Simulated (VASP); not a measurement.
# CsH (Cmcm) in VASP: relaxation of cell and atoms with PBE

Aim: the relaxation of cell and atoms of CsH with PBE.

All numbers are computed with VASP 6.6.1; they aren't measurements. Logs are shortened: lines on timing, memory, paths and dates and some standing lists are left out, and cuts for length are marked.

## (1) The crystal as given

Symmetry: Cmcm, No. 63, orthorhombic system. The conventional cell has a = 4.108 Å, b = 12.294 Å, c = 4.940 Å, α = 90.00°, β = 90.00°, γ = 90.00°. Cs (site symmetry m2m) is surrounded by 5 H at 3.15 to 3.21 Å. H (site symmetry m2m) is surrounded by 5 Cs at 3.15 to 3.21 Å.

The cell was built by a generator and needn't be a form met in nature.

## (2) Relaxation of cell and atoms, PBE

INCAR

```
SYSTEM = CsH
PREC = Accurate
ENCUT = 600
EDIFF = 1E-6
ISMEAR = 0
SIGMA = 0.05
LREAL = .FALSE.
LASPH = .TRUE.
NELM = 100
ALGO = Fast
ISIF = 3
LWAVE = .FALSE.
LCHARG = .FALSE.
GGA = PE
IBRION = 2
NSW = 40
EDIFFG = -0.02
```

KPOINTS

```
Automatic mesh
0
G
  7 7 6
  0 0 0
```

POSCAR

```
CsH
1.0
    2.0542400000     -6.1471000000      0.0000000000
    2.0542400000      6.1471000000      0.0000000000
    0.0000000000      0.0000000000      4.9399300000
Cs H
2 2
Direct
    0.1229300000      0.8770700000      0.2500000000
    0.8770700000      0.1229300000      0.7500000000
    0.3789000000      0.6211000000      0.2500000000
    0.6211000000      0.3789000000      0.7500000000
```

Potentials or basis: VASP PAW PBE potentials, release 64 (Cs_sv, H).

Started as:

```sh
> cat potpaw_PBE.64/Cs_sv/POTCAR potpaw_PBE.64/H/POTCAR > POTCAR
> mpirun -np 1 vasp_std > vasp.out
```

OUTCAR:

```text
SYSTEM = CsH
   PREC = Accurate
   ENCUT = 600
   EDIFF = 1E-6
   ISMEAR = 0
   LREAL = .FALSE.
   LASPH = .TRUE.
   NELM = 100
   ISIF = 3
   GGA = PE
   IBRION = 2
   NSW = 40
   EDIFFG = -0.02

 ion  position               nearest neighbor table
   1  0.123  0.877  0.250-
   2  0.877  0.123  0.750-
   3  0.379  0.621  0.250-
   4  0.621  0.379  0.750-

  LATTYP: Found a base centered orthorhombic cell.
 ALAT       =     4.1084800000
 B/A-ratio  =     2.9923962147
 C/A-ratio  =     1.2023741140

  Lattice vectors:

 A1 = (   2.0542400000,  -6.1471000000,   0.0000000000)
 A2 = (   2.0542400000,   6.1471000000,   0.0000000000)
 A3 = (   0.0000000000,   0.0000000000,   4.9399300000)

Analysis of symmetry for initial positions (statically):
=====================================================================
 Subroutine PRICEL returns:
 Original cell was already a primitive cell.

 Routine SETGRP: Setting up the symmetry group for a
 base centered orthorhombic supercell.

 Subroutine GETGRP returns: Found  8 space group operations
 (whereof  4 operations were pure point group operations)
 out of a pool of  8 trial point group operations.

The static configuration has the point symmetry C_2h.
 The point group associated with its full space group is D_2h.

Analysis of symmetry for dynamics (positions and initial velocities):
=====================================================================
 Subroutine PRICEL returns:
 Original cell was already a primitive cell.

 Routine SETGRP: Setting up the symmetry group for a
 base centered orthorhombic supercell.

 Subroutine GETGRP returns: Found  8 space group operations
 (whereof  4 operations were pure point group operations)
 out of a pool of  8 trial point group operations.

The dynamic configuration has the point symmetry C_2h.
 The point group associated with its full space group is D_2h.

 Subroutine INISYM returns: Found  8 space group operations
 (whereof  4 operations are pure point group operations),
 and found     1 'primitive' translations

----------------------------------------------------------------------------------------

                                     Primitive cell

  volume of cell :     124.7591

  direct lattice vectors                    reciprocal lattice vectors
     2.054240000 -6.147100000  0.000000000     0.243399019 -0.081339168  0.000000000
     2.054240000  6.147100000  0.000000000     0.243399019  0.081339168  0.000000000
     0.000000000  0.000000000  4.939930000     0.000000000  0.000000000  0.202432018

  length of vectors
     6.481260710  6.481260710  4.939930000     0.256630362  0.256630362  0.202432018

  position of ions in fractional coordinates (direct lattice)
     0.122930000  0.877070000  0.250000000
     0.877070000  0.122930000  0.750000000
     0.378900000  0.621100000  0.250000000
     0.621100000  0.378900000  0.750000000

  ion indices of the primitive-cell ions
   primitive index   ion index
                 1           1
                 2           2
                 3           3
                 4           4

----------------------------------------------------------------------------------------

 KPOINTS: Automatic mesh

Automatic generation of k-mesh.
 Grid dimensions read from file:
 generate k-points for:    7    7    6

 Generating k-lattice:

  Cartesian coordinates                     Fractional coordinates (reciprocal lattice)
     0.034771288 -0.011619881  0.000000000     0.142857143  0.000000000  0.000000000
     0.034771288  0.011619881  0.000000000     0.000000000  0.142857143  0.000000000
     0.000000000  0.000000000  0.033738670     0.000000000  0.000000000  0.166666667

  Length of vectors
     0.036661480  0.036661480  0.033738670

  Shift w.r.t. Gamma in fractional coordinates (k-lattice)
     0.000000000  0.000000000  0.000000000

 Subroutine IBZKPT returns following result:
 ===========================================

 Found     64 irreducible k-points:

 Following reciprocal coordinates:
            Coordinates               Weight
  0.000000  0.000000  0.000000      1.000000
  0.142857  0.000000  0.000000      4.000000
  0.285714  0.000000  0.000000      4.000000
  0.428571 -0.000000  0.000000      4.000000
  0.142857  0.142857  0.000000      2.000000
  0.285714  0.142857  0.000000      4.000000
[... 16 lines left out ...]
  0.428571  0.142857  0.166667      8.000000
 -0.428571  0.142857  0.166667      8.000000
 [... further k-points ...]
   k-points           NKPTS =     64   k-points in BZ     NKDIM =     64   number of bands    NBANDS=     14
   number of dos      NEDOS =    301   number of ions     NIONS =      4
   total plane-waves  NPLWV = 116640
   dimension x,y,z NGX =    54 NGY =   54 NGZ =   40
   dimension x,y,z NGXF=   108 NGYF=  108 NGZF=   80
   ions per type =               2   2
   NGX,Y,Z   is equivalent  to a cutoff of  13.85, 13.85, 13.46 a.u.
   NGXF,Y,Z  is equivalent  to a cutoff of  27.70, 27.70, 26.92 a.u.
 SYSTEM =  CsH
   PREC   = accura    normal or accurate (medium, high low for compatibility)
   ISTART =      0    job   : 0-new  1-cont  2-samecut
   ICHARG =      2    charge: 1-file 2-atom 10-const
   ISPIN  =      1    spin polarized calculation?
   LNONCOLLINEAR =      F non collinear calculations
   LSORBIT =      F    spin-orbit coupling
   LASPH  =      T    aspherical Exc in radial PAW
   ENCUT  =  600.0 eV  44.10 Ry    6.64 a.u.  12.94 12.94  9.87*2*pi/ulx,y,z
   NELM   =    100;   NELMIN=  2; NELMDL= -5     # of ELM steps
   EDIFF  = 0.1E-05   stopping-criterion for ELM
   LREAL  =      F    real-space projection
   EDIFFG = -.2E-01   stopping-criterion for IOM
   NSW    =     40    number of steps for IOM
   IBRION =      2    ionic relax: 0-MD 1-quasi-New 2-CG
   NFREE  =      1    steps in history (QN), initial steepest desc. (CG)
   ISIF   =      3    stress and relaxation
   ISYM   =      2    0-nonsym 1-usesym 2-fastsym
   POTIM  = 0.5000    time-step for ionic-motion
   TEBEG  =    0.0;   TEEND  =   0.0 temperature during run
   PSTRESS=    0.0 pullay stress
   NELECT =      20.0000    total number of electrons
   NUPDOWN=      -1.0000    fix difference up-down
   EMIN   =  10.00;   EMAX   =-10.00  energy-range for DOS
   EFERMI =   0.00;   METHOD = LEGACY
   ISMEAR =     0;   SIGMA  =   0.05  broadening in eV -4-tet -1-fermi 0-gaus
   EFERMI_NEDOS =   21; number of points for ismear=-14 and -15
   IALGO  =     68    algorithm
   IMIX   =      4    mixing-type and parameters
     AMIX     =   0.40;   BMIX     =  1.00
     AMIX_MAG =   1.60;   BMIX_MAG =  1.00
  volume/ion in A,a.u.               =      31.19       210.48
  Fermi-wavevector in a.u.,A,eV,Ry     =   0.889326  1.680582 10.760846  0.790900
  Thomas-Fermi vector in A             =   2.010871
   LORBIT       =      0    0 simple, 1 ext, 2 COOP (PROOUT), +10 PAW based schemes
   GGA     = PE    functional components
   LHFCALC =     F    Hartree Fock is set to
   AEXX    =    0.0000 exact exchange contribution
   IVDW    =     0    specifies the selected vdW correction
   LEPSILON=     F    determine dielectric tensor
   LRPA    =     F    only Hartree local field effects (RPA)
 conjugate gradient relaxation of ions
 non-spin polarized calculation
 RMM-DIIS sequential band-by-band and
 Gauss-broadening in eV      SIGMA  =   0.05
  energy-cutoff  :      600.00
  volume of cell :      124.76
 maximum number of plane-waves:      4184
 NGX is ok and might be reduce to    54
   NGX = 25   NGY = 25   NGZ = 19

 number of electron      19.9999998 magnetization

 Free energy of the ion-electron system (eV)
  ---------------------------------------------------
  ext. energy  EPLUGINS =         0.00000000
  ---------------------------------------------------
  free energy    TOTEN  =        -8.93481019 eV

  energy without entropy =       -8.93481019  energy(sigma->0) =       -8.93481019

 E-fermi :   0.4099     XC(G=0):  -7.4229

 val. band max:        0.1213872005   @ k =   0.2857   0.2857   0.0000
 cond. band min:       2.6904263292   @ k =  -0.4286   0.4286   0.5000
 fundamental gap:      2.5690391287
 Fermi energy:         0.4099351028

 k-point     1 :       0.0000    0.0000    0.0000
  band No.  band energies     occupation
      1     -21.4072      2.00000
      2     -21.2317      2.00000
      3      -8.7074      2.00000
      4      -8.3266      2.00000
      5      -7.7544      2.00000
      6      -7.7492      2.00000
      7      -7.7259      2.00000
      8      -7.7118      2.00000
      9      -1.5255      2.00000
     10      -0.8070      2.00000
     11       3.8208      0.00000
     12       4.3166      0.00000
     13       4.3233      0.00000
     14       5.8028      0.00000

 k-point     2 :       0.1429    0.0000    0.0000
  band No.  band energies     occupation
      1     -21.3895      2.00000
      2     -21.2233      2.00000
      3      -8.6673      2.00000
      4      -8.2928      2.00000
      5      -7.9631      2.00000
      6      -7.8833      2.00000
      7      -7.7524      2.00000
      8      -7.7088      2.00000
      9      -1.2618      2.00000
     10      -0.6530      2.00000
     11       4.0053      0.00000
     12       4.3469      0.00000
     13       4.4479      0.00000
     14       5.5430      0.00000
[... 343 lines left out ...]
      1     -21.2988      2.00000
      2     -21.2025      2.00000
      3      -8.6809      2.00000
      4      -8.5348      2.00000
      5      -8.3463      2.00000
      6      -8.1953      2.00000
      7      -7.8062      2.00000
      8      -7.7559      2.00000
      9      -0.2410      2.00000
     10      -0.1210      2.00000
     11       3.2282      0.00000
     12       3.7099      0.00000
     13       4.3138      0.00000
     14       4.7620      0.00000

 k-point    24 :      -0.4286    0.1429    0.1667
  band No.  band energies     occupation
      1     -21.3255      2.00000
      2     -21.2242      2.00000
      3      -8.5376      2.00000
      4      -8.4234      2.00000
      5      -8.1968      2.00000
      6      -8.1769      2.00000
      7      -7.8957      2.00000
      8      -7.7217      2.00000
      9      -0.4877      2.00000
     10      -0.2478      2.00000
     11       3.7005      0.00000
     12       4.0028      0.00000
     13       4.6061      0.00000
     14       4.8123      0.00000

 [... further k-points ...]

------------------------ aborting loop because EDIFF is reached ----------------------------------------

  FORCE on cell =-STRESS in cart. coord.  units (eV):
  Direction    XX          YY          ZZ          XY          YZ          ZX
  --------------------------------------------------------------------------------------
  -------------------------------------------------------------------------------------
  Total        0.0198575     -0.0027903      0.0191612      0.0000000      0.0000000      0.0000000
  in kB        0.2550137     -0.0358330      0.2460707      0.0000000      0.0000000      0.0000000
  external PRESSURE =       0.1550838 kB  Pullay stress =       0.0000000 kB

 VOLUME and BASIS-vectors are now :
 -----------------------------------------------------------------------------
  energy-cutoff  :      600.00
  volume of cell :      124.76
      direct lattice vectors                 reciprocal lattice vectors
     2.054240000 -6.147100000  0.000000000     0.243399019 -0.081339168  0.000000000
     2.054240000  6.147100000  0.000000000     0.243399019  0.081339168  0.000000000
     0.000000000  0.000000000  4.939930000     0.000000000  0.000000000  0.202432018

 POSITION                                       TOTAL-FORCE (eV/Angst)
 -----------------------------------------------------------------------------------
      2.05424      4.63577      1.23498         0.000000     -0.007868      0.000000
      2.05424     -4.63577      3.70495         0.000000      0.007868      0.000000
      2.05424      1.48883      1.23498         0.000000      0.000026     -0.000000
      2.05424     -1.48883      3.70495         0.000000     -0.000026     -0.000000
 -----------------------------------------------------------------------------------
    total drift:                               -0.000000     -0.000000     -0.000000

  FREE ENERGIE OF THE ION-ELECTRON SYSTEM (eV)
  ---------------------------------------------------
  free  energy   TOTEN  =        -8.9348101915 eV

  energy  without entropy=       -8.9348101915  energy(sigma->0) =       -8.93481019

 reached required accuracy - stopping structural energy minimisation
```

Wall time 3.4 min (1 thread of Intel Xeon Platinum 8488C (Sapphire Rapids), shared host); peak memory 0.4 GiB.

What came out:

- Free energy: -8.9348 eV
- Pressure after relaxing: 0.0 GPa
- Largest force after relaxing: 0.008 eV/Å
- Band gap on the k mesh: 2.57 eV, indirect (least direct gap 2.61 eV)

Forces in eV/Å, atoms in the order of the input:
```
Cs   0.000 -0.008  0.000
Cs   0.000  0.008  0.000
H    0.000  0.000  0.000
H    0.000  0.000  0.000
```

Final structure:
```yaml
crystal:
  lattice:
    - [2.05424, -6.14710, 0.00000]
    - [2.05424, 6.14710, 0.00000]
    - [0.00000, 0.00000, 4.93993]
  atoms:
    - { symbol: Cs, position: [0.12293, 0.87707, 0.25000] }
    - { symbol: Cs, position: [0.87707, 0.12293, 0.75000] }
    - { symbol: H, position: [0.37890, 0.62110, 0.25000] }
    - { symbol: H, position: [0.62110, 0.37890, 0.75000] }
```

Caveat: the relaxation stopped at its first step, so nothing moved; spin-orbit coupling is left out, which moves the levels of the heavy elements; an odd mesh through Γ misses points on the zone boundary, where band edges often lie.
